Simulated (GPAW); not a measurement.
# PdS2 (P-3m1) in GPAW: single point with LDA+U

Aim: the single point of PdS2 with LDA+U.

Program: GPAW 26.7.0. These are calculated values, not measurements. Logs are shortened: lines on timing, memory, paths and dates and some standing lists are left out, and cuts for length are marked. The log counts tension as positive stress, the text compression.

### 1 The structure

It takes space group P-3m1 (No. 164, trigonal). Conventional cell: a = 3.514 Å, b = 3.514 Å, c = 5.669 Å, α = 90.00°, β = 90.00°, γ = 120.00°. Pd (site symmetry -3m) is surrounded by 6 S at 2.48 Å. S (site symmetry 3m) has 3 Pd at 2.48 Å as nearest neighbours.

The cell comes from a database or a generator and needn't be the stable form of this composition.

### 2 Single point, LDA+U, collinear spin, ferromagnetic start

File run.py:

```python
from ase import Atoms
from ase.dft.bandgap import bandgap
from ase.io import write
from ase.units import GPa
from gpaw import GPAW, PW

atoms = Atoms(['Pd', 'S', 'S'],
              cell=[[3.5140515097, 0.0, 0.0],
                    [-1.7570257548, 3.0432578776, 0.0],
                    [0.0, 0.0, 5.66889441]],
              scaled_positions=[[0.0, 0.0, 0.0],
                                [0.3333333333, 0.6666666667, 0.252],
                                [0.6666666667, 0.3333333333, 0.748]],
              pbc=True)
atoms.set_initial_magnetic_moments([4.0, 0.0, 0.0])

calc = GPAW(mode=PW(600),
            xc='LDA',
            kpts={'size': (6, 6, 4), 'gamma': True},
            occupations={'name': 'methfessel-paxton', 'order': 0, 'width': 0.05, 'fixmagmom': True},
            setups={'Pd': ':d,5.0'},
            nbands=26,
            convergence={'density': 1e-05, 'energy': 1e-05},
            maxiter=150,
            txt='gpaw.txt')
atoms.calc = calc
energy = atoms.get_potential_energy()
forces = atoms.get_forces()
stress = atoms.get_stress()
calc.write('gs.gpw')
write('result.traj', atoms)
print(f'Energy: {energy:.6f} eV')
print('Forces (eV/A):')
print(forces.round(4))
print('Stress (GPa):', (stress / GPa).round(3))
print('Moments:', calc.get_magnetic_moments().round(3))
print('Fermi levels:', calc.get_fermi_levels().round(4), 'eV')
```

Potentials or basis: the program's PAW data sets (release 1.2.1) made for this functional, pw.

Run with:

```
> OMP_NUM_THREADS=1 python run.py
```

gpaw.txt:

```text
__  _  _
 | _ |_)|_||  |
 |__||  | ||/\| - 26.7.0

Input parameters:
  mode=PW(ecut=600.0),
  convergence={'density': 1e-05, 'energy': 1e-05},
  kpts=MonkhorstPack(size=(6, 6, 4), gamma=True),
  maxiter=150,
  nbands=26,
  occupations=Occupations(name='methfessel-paxton', order=0, width=0.05, fixmagmom=True),
  setups={'Pd': ':d,5.0'},
  xc=XC(name='LDA')

Diagonalizing LCAO Hamiltonian
Converting LCAO to pw mode

            S

         S

       Pd

Atoms  # Å, Bohr magnetons
|   | symbol |         x |        y |        z |    initial magnetic moments |
|---|--------|-----------|----------|----------|-----------------------------|
| 0 |     Pd |  0.000000 | 0.000000 | 0.000000 | ( 0.0000,  0.0000,  4.0000) |
| 1 |      S | -0.000000 | 2.028839 | 1.428561 | ( 0.0000,  0.0000,  0.0000) |
| 2 |      S |  1.757026 | 1.014419 | 4.240333 | ( 0.0000,  0.0000,  0.0000) |

Unit cell  # Å
| periodic |         x |        y |        z |  lengths |     angles |
|----------|-----------|----------|----------|----------|------------|
|      yes |  3.514052 | 0.000000 | 0.000000 | 3.514052 |  90.000000 |
|      yes | -1.757026 | 3.043258 | 0.000000 | 3.514052 |  90.000000 |
|      yes |  0.000000 | 0.000000 | 5.668894 | 5.668894 | 120.000000 |

Number of symmetries: 12
Symmetry operations  # r_c * U_cc + t_c -> r_c
|    | kind |            matrix            |
|----|------|------------------------------|
|  0 |  σ   |  1, 1, 0,  0,-1, 0,  0, 0, 1 |
|  1 |  S6  |  1, 1, 0, -1, 0, 0,  0, 0,-1 |
|  2 |  E   |  1, 0, 0,  0, 1, 0,  0, 0, 1 |
|  3 |  C2  |  1, 0, 0, -1,-1, 0,  0, 0,-1 |
|  4 |  C2  |  0, 1, 0,  1, 0, 0,  0, 0,-1 |
|  5 |  C3  |  0, 1, 0, -1,-1, 0,  0, 0, 1 |
|  6 |  S6  |  0,-1, 0,  1, 1, 0,  0, 0,-1 |
|  7 |  σ   |  0,-1, 0, -1, 0, 0,  0, 0, 1 |
|  8 |  σ   | -1, 0, 0,  1, 1, 0,  0, 0, 1 |
|  9 |  i   | -1, 0, 0,  0,-1, 0,  0, 0,-1 |
| 10 |  C3  | -1,-1, 0,  1, 0, 0,  0, 0, 1 |
| 11 |  C2  | -1,-1, 0,  0, 1, 0,  0, 0,-1 |

BZ-sampling:
  Number of BZ points: 144
  Number of IBZ points: 24

  Monkhorst-Pack size: [6, 6, 4]
  Monkhorst-Pack shift: [0.08333333333333333, 0.08333333333333333, 0.125]

K-points  # in reciprocal-cell coordinates
|     |                                coordinates |     weight |
|-----|--------------------------------------------|------------|
|   0 | (  0.00000000,   0.00000000,   0.00000000) | 0.00694444 |
|   1 | (  0.00000000,   0.00000000,   0.25000000) | 0.01388889 |
|   2 | (  0.00000000,   0.00000000,   0.50000000) | 0.00694444 |
|   3 | (  0.16666667,   0.00000000,  -0.25000000) | 0.04166667 |
|   4 | (  0.16666667,   0.00000000,   0.00000000) | 0.04166667 |
|   5 | (  0.16666667,   0.00000000,   0.25000000) | 0.04166667 |
|   6 | (  0.16666667,   0.00000000,   0.50000000) | 0.04166667 |
|   7 | (  0.33333333,  -0.16666667,   0.00000000) | 0.04166667 |
|   8 | (  0.33333333,  -0.16666667,   0.25000000) | 0.08333333 |
|   9 | (  0.33333333,  -0.16666667,   0.50000000) | 0.04166667 |
| ... |                                            |            |
|  23 | (  0.50000000,   0.50000000,   0.50000000) | 0.02083333 |

Plane wave coefficients: 2048
Cutoff: 600.0 eV

Spin-components: 2 (collinear spins)
Bands:           26
Projectors:      16
Spin-degeneracy: 1
Datatype:        complex128

Parallelization:
  kpt:    1
  domain: 1
  band:   1

Density:
  Valence electrons: 28.0
  Components: 2
  Grid points: [20 20 35]
  Charge: 0.0  # |e|

Potential:
  Grid points: [20 20 35]

species:
  Pd:
    name:    Palladium
    Z:       46.0
    valence: 16
    core:    30
    charge:  0.0  # [|e|]
    Hubbard: {U: 5.0,  # eV
              l: 2,
              scale: True}
    compensation charges:
      type: gauss
      rc: 0.38  # [Å]
      lmax: 2
    cutoffs:
      filter: 2.38  # [Å]
      core: 2.28  # [Å]
    projectors
    | kind |    occ | energy [eV] | rcut [Å] |
    |------|--------|-------------|----------|
    |   5s |  0.000 |      -3.604 |    1.228 |
    |   4p |  6.000 |     -51.371 |    1.360 |
    |   5p |  0.000 |      -0.356 |    1.360 |
    |   4d | 10.000 |      -4.308 |    1.228 |
    |    s |        |      23.607 |    1.228 |
    |    d |        |      22.904 |    1.228 |

    Using partial waves for Pd as LCAO basis

  S:
    name:    Sulfur
    Z:       16.0
    valence: 6
    core:    10
    charge:  0.0  # [|e|]
    compensation charges:
      type: gauss
      rc: 0.24  # [Å]
      lmax: 2
    cutoffs:
      filter: 1.77  # [Å]
      core: 1.66  # [Å]
    projectors
    | kind |    occ | energy [eV] | rcut [Å] |
    |------|--------|-------------|----------|
    |   3s |  2.000 |     -17.278 |    0.974 |
    |   3p |  4.000 |      -7.106 |    0.979 |
    |    s |        |       9.933 |    0.974 |
    |    p |        |      20.105 |    0.979 |
    |    d |        |       0.000 |    0.900 |

    Using partial waves for S as LCAO basis

Reference energy: -158747.245984  # eV

eigensolver:
  PPCG
  Converge bands: occupied
  niter=2

density mixing:
  MSR1-Mixer
  Pratt-step length: 0.05
  Maximum mixing coefficient: 0.75
  Old densities: 10
  SVD Regularization: 0.005
  Good broyden scale: 1.0
  Trust region scale: 1.0
  Backstep threshold: 4.0
  History deletion threshold: 6.0
  Fourier metric: weight=20.0, sigma=0.015

occupation numbers:
  Fixed magnetic moment: 4.000
  Methfessel-Paxton:
    width: 0.0500  # eV
    order: 0

poisson solver:
  ecut: 4800.0  # eV

xc functional:
  name: None

convergence criteria:
- Maximum integral of absolute [dens]ity change: 1e-05 electrons / valence electron
- Maximum [total energy] change in last 3 cyles: 1e-05 eV / valence electron
- Maximum integral of absolute [eigenst]ate change: 4e-08 eV^2 / valence electron
maximum number of iterations: 150

SCF iterations
|iter     | |      energy | eigst |  dens |  magmom |
|---------|-|-------------|-------|-------|---------|
|iter:   1| |  -34.005164 | +0.86 |       |  +3.7024|
|iter:   2| |  -26.841996 | -0.97 | -0.43 |  +3.7173|
|iter:   3| |  -14.907088 | -0.08 | -0.47 |  +3.8797|
|iter:   4| |  -10.883636 | -0.37 | -0.59 |  +3.8981|
|iter:   5| |  -10.622800 | -1.90 | -0.95 |  +3.9360|
|iter:   6| |  -10.777768 | -2.80 | -1.33 |  +3.9858|
|iter:   7| |  -10.815562 | -3.09 | -1.82 |  +4.0005|
|iter:   8| |  -10.824522 | -3.92 | -2.14 |  +4.0019|
|iter:   9| |  -10.833690 | -3.45 | -2.31 |  +3.9990|
|iter:  10| |  -10.835605 | -4.82 | -2.76 |  +3.9999|
|iter:  11| |  -10.836952 | -4.82 | -3.03 |  +3.9998|
|iter:  12| |  -10.837018 | -5.84 | -3.26 |  +3.9999|
|iter:  13| |  -10.837046c| -6.24 | -3.54 |  +4.0000|
|iter:  14| |  -10.837055c| -7.06 | -4.13 |  +4.0001|
|iter:  15| |  -10.837058c| -7.78c| -4.57 |  +4.0000|
|iter:  16| |  -10.837060c| -8.07c| -4.95 |  +4.0000|
|iter:  17| |  -10.837060c| -8.51c| -5.62c|  +4.0000|

Converged in 17 steps
Energy contributions relative to reference atoms: (reference = -158747.245984)

Energy contributions:
  Kinetic:          26.664057
  Coulomb:         -26.335752
  Zero:             -0.190059
  External:          0.000000
  Xc:              -10.974556
  Entropy:          -0.001500
  Spinorbit:         0.000000
  ----------------------------
  Free energy:     -10.837809
  Extrapolated:    -10.837060

dipole moment: (-5.166666, -8.948928, -16.669809)  # |e|*Ang

Total magnetic moment: (0.000000, 0.000000, 3.999998)

Local magnetic moments
|        x |        y |        z |
|----------|----------|----------|
| 0.000000 | 0.000000 | 1.210579 |  # Pd   0
| 0.000000 | 0.000000 | 0.812704 |  # S    1
| 0.000000 | 0.000000 | 0.812704 |  # S    2

Fermi levels: 8.160, 3.457
Eigenvalues  # (at kpt = [0.000, 0.000, 0.000])
| band index |      eig [eV] | occ [0-1] |      eig [eV] | occ [0-1] |
|------------|---------------|-----------|---------------|-----------|
|          0 |       -44.482 |     1.000 |       -43.566 |     1.000 |
|        ... |               |           |               |           |
|          6 |        -1.762 |     1.000 |         0.565 |     1.000 |
|          7 |        -1.762 |     1.000 |         0.565 |     1.000 |
|          8 |        -0.129 |     1.000 |         1.825 |     1.000 |
|          9 |        -0.129 |     1.000 |         1.826 |     1.000 |
|         10 |         1.325 |     1.000 |         2.394 |     1.000 |
|         11 |         4.010 |     1.000 |         5.256 |     0.000 |
|         12 |         4.010 |     1.000 |         5.256 |     0.000 |
|         13 |         4.170 |     1.000 |         5.435 |     0.000 |
|         14 |         5.282 |     1.000 |         7.264 |     0.000 |
|         15 |         5.282 |     1.000 |         7.265 |     0.000 |
|         16 |        10.080 |     0.000 |        10.787 |     0.000 |
|         17 |        10.244 |     0.000 |        10.873 |     0.000 |
|         18 |        13.573 |     0.000 |        14.340 |     0.000 |
|         19 |        13.573 |     0.000 |        14.340 |     0.000 |
|         20 |        15.520 |     0.000 |        16.427 |     0.000 |
|        ... |               |           |               |           |
|         25 |        17.255 |     0.000 |        18.475 |     0.000 |

Gap: 2.167 eV
Transition (v -> c):
  (s=1, k=2, n=15, [0.00, 0.00, 0.50]) -> (s=0, k=22, n=16, [0.50, 0.50, 0.25])
Direct/indirect transitions are different
Direct gap: 2.551 eV
Transition at: (s=1->0, k=22, n=15, [0.50, 0.50, 0.25])

Forces  # eV/Ang
|        x |        y |        z |
|----------|----------|----------|
|  0.00000 |  0.00000 |  0.00000 |  # Pd   0
| -0.00000 | -0.00000 |  0.37369 |  # S    1
|  0.00000 |  0.00000 | -0.37369 |  # S    2

Stress tensor  # eV/Ang^3
|         x |         y |        z |
|-----------|-----------|----------|
| -0.006803 |  0.000000 | 0.000000 |
|  0.000000 | -0.006803 | 0.000000 |
|  0.000000 |  0.000000 | 0.000764 |

# Writing to gs.gpw (mode='')
```

Wall time 78 s (1 thread of AMD EPYC 7R43 (Zen 3), shared host); peak memory 0.2 GiB.

Results:

| Item | Value |
| --- | --- |
| Free energy | -10.8378 eV |
| Pressure | 0.7 GPa |
| Largest force | 0.374 eV/Å |
| Net moment | 4.00 μB per cell |
| Site moments | Pd +1.21; S +0.81 μB |

Forces in eV/Å, atoms in the order of the input:
```
Pd   0.000  0.000  0.000
S    0.000  0.000  0.374
S    0.000  0.000 -0.374
```

Stress tensor (GPa, compression positive):
```
 1.09  0.00  0.00
 0.00  1.09  0.00
 0.00  0.00 -0.12
```

Caveat: the gap line of the log is wrong at fixed moment; the total moment is fixed, so each spin has its own Fermi level.
